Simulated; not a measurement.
**Structure search: one Ta₂H₃ candidate**

Theory: DFT PBE, scalar-relativistic, plane waves, PAW. Cutoff 420 eV, Gaussian smearing, Γ-centred meshes. Cell and atoms relax first on a coarse mesh and then on a finer one. In between, the cell is made exact in the group found at 0.06 Å. In metals the finer mesh still leaves noise of several meV/atom or more. The steps can't lower the symmetry of their start. No spin polarisation.

The guess for Ta₂H₃ was made by a generator: random cell by space group and Wyckoff sites (Pm-3m, No. 221). The dimensions are guesses.

```
Ta H
1.0
     3.98500    0.00000    0.00000
     0.00000    3.98500    0.00000
     0.00000    0.00000    3.98500
Ta H
2 3
Cartesian
  1.9925 1.9925 1.9925
  0.0000 0.0000 0.0000
  1.9925 0.0000 0.0000
  0.0000 1.9925 0.0000
  0.0000 0.0000 1.9925
```

Formation energies are uncorrected and refer to the elements' standard structures at the same level (H₂ as a molecule).

Problem. Describe the relaxed structure.

Solution. The symmetry stays Pm-3m (No. 221). The volume per atom shrinks by 28.0 %, from 12.7 to 9.1 Å³. The shortest distance goes from 1.99 Å (Ta–H) to 1.79 Å (Ta–H). The energy falls by about 0.43 eV/atom (the start's value is from the coarse mesh). Conventional cell: a = 3.572 Å. Around Ta on its first site lie 12 H at 2.53 Å and 8 Ta at 3.09 Å; around Ta on its second site lie 6 H at 1.79 Å and 8 Ta at 3.09 Å; around H lie 2 Ta at 1.79 Å, 4 Ta at 2.53 Å and 8 H at 2.53 Å.

Space group Pm-3m (No. 221). a = 3.572 Å, b = 3.572 Å, c = 3.572 Å, α = 90.00°, β = 90.00°, γ = 90.00°
| atom | site | symmetry | x | y | z |
| --- | --- | --- | --- | --- | --- |
| Ta | 1b | m-3m | 0.5000 | 0.5000 | 0.5000 |
| Ta | 1a | m-3m | 0.0000 | 0.0000 | 0.0000 |
| H | 3d | 4/mm.m | 0.5000 | 0.0000 | 0.0000 |

Problem. How does it come out in energy, and is it a metal?

Solution. The formation energy is +0.32 eV/atom. The gap on the 10×10×10 mesh of the 5-atom cell is 0 eV (a metal).

A positive value: parting into the elements would lower its energy.

The last run used Gaussian smearing of 0.10 eV. Spin–orbit coupling, which can matter for Ta, is left out. The cell is a metal run without spin; a magnetic state may lie lower. With hydrogen, zero-point motion can shift formation energies by some tens of meV/atom. Symmetry constrained the relaxation, so the result can be a saddle point. In all, the 4 runs took 20 s on 1 thread of Arm Neoverse V1 (shared host). Another cell of Ta2H3 relaxed alike, in C2/m, lies 0.40 eV/atom lower, so this cell isn't the stable form at this level.
